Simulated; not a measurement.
All numbers below come from DFT PBE, scalar-relativistic, plane waves, PAW. Several structures of Al₂In₃Sb₂P from a search were relaxed, and the powder pattern of one of them was computed from 10° to 70° in 2θ (λ = 1.5406 Å).

Cu Kα1 powder pattern (kinematic, no thermal factors).
```json
{"2θ (°)": "14.31", "relative intensity": "6"}
{"2θ (°)": "17.03", "relative intensity": "8"}
{"2θ (°)": "21.91", "relative intensity": "39"}
{"2θ (°)": "26.27", "relative intensity": "9"}
{"2θ (°)": "26.61", "relative intensity": "11"}
{"2θ (°)": "28.86", "relative intensity": "54"}
{"2θ (°)": "31.18", "relative intensity": "100"}
{"2θ (°)": "34.46", "relative intensity": "3"}
{"2θ (°)": "35.73", "relative intensity": "3"}
{"2θ (°)": "36.52", "relative intensity": "28"}
{"2θ (°)": "41.44", "relative intensity": "7"}
{"2θ (°)": "43.00", "relative intensity": "72"}
{"2θ (°)": "43.90", "relative intensity": "1"}
{"2θ (°)": "44.67", "relative intensity": "36"}
{"2θ (°)": "47.15", "relative intensity": "1"}
{"2θ (°)": "49.58", "relative intensity": "4"}
{"2θ (°)": "50.28", "relative intensity": "8"}
{"2θ (°)": "52.56", "relative intensity": "2"}
{"2θ (°)": "52.76", "relative intensity": "2"}
{"2θ (°)": "54.06", "relative intensity": "36"}
{"2θ (°)": "54.30", "relative intensity": "1"}
{"2θ (°)": "54.82", "relative intensity": "2"}
{"2θ (°)": "59.02", "relative intensity": "14"}
{"2θ (°)": "59.79", "relative intensity": "5"}
{"2θ (°)": "62.56", "relative intensity": "2"}
{"2θ (°)": "63.95", "relative intensity": "2"}
{"2θ (°)": "64.42", "relative intensity": "1"}
{"2θ (°)": "64.47", "relative intensity": "7"}
{"2θ (°)": "65.02", "relative intensity": "12"}
{"2θ (°)": "68.93", "relative intensity": "3"}
{"2θ (°)": "68.97", "relative intensity": "14"}
{"2θ (°)": "69.50", "relative intensity": "2"}
```

Question: Which structure gives it?
A.

```cif
data_structure
_symmetry_space_group_name_H-M 'P-4m2'
_symmetry_Int_Tables_number 115
_cell_length_a 4.2040
_cell_length_b 4.2040
_cell_length_c 13.6904
_cell_angle_alpha 90.000
_cell_angle_beta 90.000
_cell_angle_gamma 90.000
_cell_volume 241.96
loop_
_atom_site_label
_atom_site_type_symbol
_atom_site_symmetry_multiplicity
_atom_site_Wyckoff_symbol
_atom_site_fract_x
_atom_site_fract_y
_atom_site_fract_z
_atom_site_occupancy
Al1 Al 2 g 0.50000 0.00000 0.90632 1
In1 In 2 g 0.00000 0.50000 0.64817 1
In2 In 1 d 0.00000 0.00000 0.50000 1
Sb1 Sb 2 f 0.50000 0.50000 0.78790 1
P1 P 1 a 0.00000 0.00000 0.00000 1
```

B.

```cif
data_structure
_symmetry_space_group_name_H-M 'P-6m2'
_symmetry_Int_Tables_number 187
_cell_length_a 4.5562
_cell_length_b 4.5562
_cell_length_c 13.9032
_cell_angle_alpha 90.000
_cell_angle_beta 90.000
_cell_angle_gamma 120.000
_cell_volume 249.95
loop_
_atom_site_label
_atom_site_type_symbol
_atom_site_symmetry_multiplicity
_atom_site_Wyckoff_symbol
_atom_site_fract_x
_atom_site_fract_y
_atom_site_fract_z
_atom_site_occupancy
Al1 Al 2 g 0.00000 0.00000 0.82492 1
In1 In 2 h 0.33333 0.66667 0.38472 1
In2 In 1 e 0.66667 0.33333 0.00000 1
Sb1 Sb 2 i 0.66667 0.33333 0.75977 1
P1 P 1 a 0.00000 0.00000 0.00000 1
```

C.

```cif
data_structure
_symmetry_space_group_name_H-M 'I4/mmm'
_symmetry_Int_Tables_number 139
_cell_length_a 5.7333
_cell_length_b 5.7333
_cell_length_c 12.3645
_cell_angle_alpha 90.000
_cell_angle_beta 90.000
_cell_angle_gamma 90.000
_cell_volume 406.43
loop_
_atom_site_label
_atom_site_type_symbol
_atom_site_symmetry_multiplicity
_atom_site_Wyckoff_symbol
_atom_site_fract_x
_atom_site_fract_y
_atom_site_fract_z
_atom_site_occupancy
Al1 Al 4 e 0.00000 0.00000 0.30331 1
In1 In 2 a 0.00000 0.00000 0.00000 1
In2 In 4 c 0.00000 0.50000 0.00000 1
Sb1 Sb 4 d 0.00000 0.50000 0.25000 1
P1 P 2 b 0.50000 0.50000 0.00000 1
```

Answer: C. Its strongest line, at 2θ = 31.18°, has d = λ/(2 sin θ) = 2.867 Å and is the (2 0 0) reflection of the conventional I4/mmm cell with a = 5.733 Å, c = 12.365 Å. The others have their strongest lines at 24.8° (P-4m2); 34.4° (P-6m2). In energy it lies 152 meV/atom above the lowest of those shown.

These are computed cells and needn't be stable.

Cost: 3 of the runs behind this (PBE cell relaxation; inputs of 8 atoms) took 2 to 7.3 min of wall time each, on one thread of Intel Xeon Platinum 8488C (Sapphire Rapids). Launch command: `dft run input.yaml --threads 1 --pin off --max-ram 2560MiB --backend cpu --events-out ev --progress --plain --runs-dir out`. The hosts were shared with other jobs. The program was a development build.
